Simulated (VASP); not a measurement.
# FeNi₃: relaxation of the cell

FeNi₃, Pm-3m (no. 221), 4 atoms in the cell. PBEsol; PAW potentials Ni_sv_GW, Fe_sv_GW (PBE set).

What the run is for: choice of potentials; Relaxation passes: 2.

## Input

INCAR.step1:
```
SYSTEM = FeNi3
ALGO = Normal ; EDIFF = 1E-7
EDIFFG = -0.005 ; ENCUT = 590
GGA = PS ; GGA_COMPAT = .FALSE.
IBRION = 2 ; ISIF = 3
ISMEAR = 1 ; ISPIN = 2
KPAR = 8 ; LASPH = .TRUE.
LCHARG = .FALSE. ; LMAXMIX = 4
LORBIT = 11 ; LREAL = .FALSE.
LWAVE = .FALSE. ; MAGMOM = 1 1 1 3
NELM = 200 ; NELMIN = 4
NSW = 60 ; PREC = Accurate
SIGMA = 0.1
```

INCAR.step3, as INCAR.step1 but for:
```
- EDIFFG = -0.005
- IBRION = 2
- ISIF = 3
- NELMIN = 4
- NSW = 60
+ ISIF = 2
```

KPOINTS:
```
k-points
0
Gamma
  9 9 9
```

POSCAR.step1:
```
FeNi3
1.0
    3.5450000000      0.0000000000      0.0000000000
    0.0000000000      3.5450000000      0.0000000000
    0.0000000000      0.0000000000      3.5450000000
Ni Fe
3 1
Direct
    0.5000000000      0.5000000000      0.0000000000
    0.5000000000      0.0000000000      0.5000000000
    0.0000000000      0.5000000000      0.5000000000
    0.0000000000      0.0000000000      0.0000000000
```

Commands (each step's output is kept before the next begins):
```
cat potpaw_PBE.64/Ni_sv_GW/POTCAR potpaw_PBE.64/Fe_sv_GW/POTCAR > POTCAR
cp INCAR.step1 INCAR
cp POSCAR.step1 POSCAR
mpirun -np 8 vasp_std > vasp.out
cp CONTCAR POSCAR
mpirun -np 8 vasp_std > vasp.out
cp CONTCAR POSCAR
cp INCAR.step3 INCAR
mpirun -np 8 vasp_std > vasp.out
```

## Result

- Volume (A^3): 41.649
- Pressure left (GPa): -0.03
- Ionic steps: 7
- SCF steps in all: 137

Ionic steps (each pass sets up its plane waves anew for its first cell):

| Pass | Step | Energy (eV) | Volume (A^3/atom) | Pressure (GPa) | SCF steps |
|---|---|---|---|---|---|
| 1 | 1 | -31.68726 | 11.1375 | -13.45 | 18 |
| 1 | 2 | -31.61566 | 9.6971 | 22.51 | 30 |
| 1 | 3 | -31.81147 | 10.4587 | -0.23 | 17 |
| 1 | 4 | -31.81152 | 10.4454 | 0.02 | 9 |
| 2 | 5 | -31.74469 | 10.4454 | -0.79 | 19 |
| 2 | 6 | -31.74443 | 10.3680 | 1.07 | 13 |
| 2 | 7 | -31.74502 | 10.4122 | 0.01 | 12 |

The volume after each pass is 10.4454, 10.4122 A^3/atom.

Limits: The moments start parallel; another order may lie lower.

VASP 6.6.1 took 185 s on 8 cores (AMD EPYC 9R45 (Zen 5)), a shared host.
